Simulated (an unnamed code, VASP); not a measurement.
**AgBr: VASP beside the unnamed code**

Contents of INCAR:

```
SYSTEM = AgBr
PREC = Accurate
ENCUT = 520
EDIFF = 1E-8
ISMEAR = -1
SIGMA = 0.05
LREAL = .FALSE.
LASPH = .TRUE.
NELM = 100
ALGO = Normal
ISIF = 2
LWAVE = .FALSE.
LCHARG = .FALSE.
GGA = PE
LEFG = .TRUE.
NBANDS = 16
```

KPOINTS

```
Automatic mesh
0
G
  10 10 10
  0 0 0
```

File POSCAR:

```
AgBr
1.0
    0.0000000000      3.2083006366      3.2083006366
    3.2083006366      0.0000000000      3.2083006366
    3.2083006366      3.2083006366      0.0000000000
Ag Br
1 1
Direct
    0.0000000000      0.0000000000      0.0000000000
    0.2500000000      0.2500000000      0.2500000000
```

Input for the unnamed code:

```yaml
crystal:
  lattice:
    - [0.0, 3.2083006366, 3.2083006366]
    - [3.2083006366, 0.0, 3.2083006366]
    - [3.2083006366, 3.2083006366, 0.0]
  atoms:
    - { symbol: Ag, position: [0.0, 0.0, 0.0] }
    - { symbol: Br, position: [0.25, 0.25, 0.25] }
kpoints:
  mp_grid: { grid: [10, 10, 10] }
scf:
  occupations: { method: fermi_dirac, width: 0.05 }
hamiltonian:
  xc: pbe
  pseudopotentials: { kind: paw }
output:
  forces: true
  stress: true
  eigenvalues: true
  efg: { contact_densities: true }
```

Change from the starting cell: volume scaled by 1.05, PAW files.

Alike in both runs: task electric field gradients; functional PBE; k mesh 10 × 10 × 10; occupations fermi-dirac, width 0.05 eV; no spin polarisation.

|  | VASP | unnamed code |
| --- | --- | --- |
| version | VASP 6.6.1 | unnamed code |
| potentials or method | VASP PAW PBE potentials, release 64 (Ag, Br) | PAW with the unnamed code's default frozen-core files, scalar-relativistic |
| plane-wave cutoff (eV) | 520 | 420 |
| valence electrons in the cell | 18 | 26 |

```csv
,VASP,unnamed code,unnamed code less VASP
pressure (GPa),-1.2,-1.2,+0.03
Vzz of the field gradient on the site that differs most (V/Å²),0.0,0.0,0.00
```

The two sets of potentials don't hold the same shells in valence. The unnamed code warned: «gradients_without_spin_orbit».

A k mesh can miss the band edges.
